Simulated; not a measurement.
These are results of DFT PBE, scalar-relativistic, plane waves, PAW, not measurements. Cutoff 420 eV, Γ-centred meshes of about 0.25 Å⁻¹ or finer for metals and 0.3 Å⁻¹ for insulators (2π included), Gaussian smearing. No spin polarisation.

Temperature and zero-point effects are left out.

Two forms of BP₂ were relaxed alike.

1. Space group P-3m1 (No. 164), trigonal, a = 3.281 Å, c = 9.493 Å. B is surrounded by 4 P at 1.98 Å; P on its first site is surrounded by 1 B at 1.98 Å and 3 P at 2.22 Å; around P on its second site lie 3 B at 1.98 Å.

2. Space group P3m1 (No. 156), trigonal, a = 3.263 Å, c = 8.869 Å. B on its first site has 4 P at 1.98–1.99 Å; around B on its second site lie 4 P at 1.98–1.99 Å; around P on its first site lie 1 B at 1.98 Å and 3 P at 2.23 Å; around P on its second site lie 4 B at 1.98–1.99 Å; around P on its third site lie 3 B at 1.99 Å; 1 more site not described.

Question: Which would you expect to be lower, and how large is the difference?

Answer: Cell 2 is lower, by 153 meV/atom. Cell 1 has space group P-3m1 (No. 164), 14.7 Å³/atom and no gap on its mesh; cell 2 has space group P3m1 (No. 156), 13.6 Å³/atom and no gap. Cell 1 and cell 2 both hold P–P nets. Both come from trial cells of a structure search.

Weakly bound directions are ill-defined at this level, which has no dispersion term (P-3m1, P3m1), and this can change margins and order among such cells. With atoms moved at random, cell 2 came back. Cell 1 had no clear such test and can be a saddle point.

Wall times, where recorded: PBE cell relaxation (2 runs, 6 atoms), 39 to 58 s each on one thread; PBE phonon run, 6.6 min on 3 threads. They ran on Intel Xeon at 2.7 GHz. Launch command of the longest: `dft run input.yaml --threads 3 --pin off --max-ram 7680MiB --backend cpu --events-out ev --progress --plain --runs-dir out`. Each time covers all that its run computed. The hosts were shared with other jobs. The program was a development build.
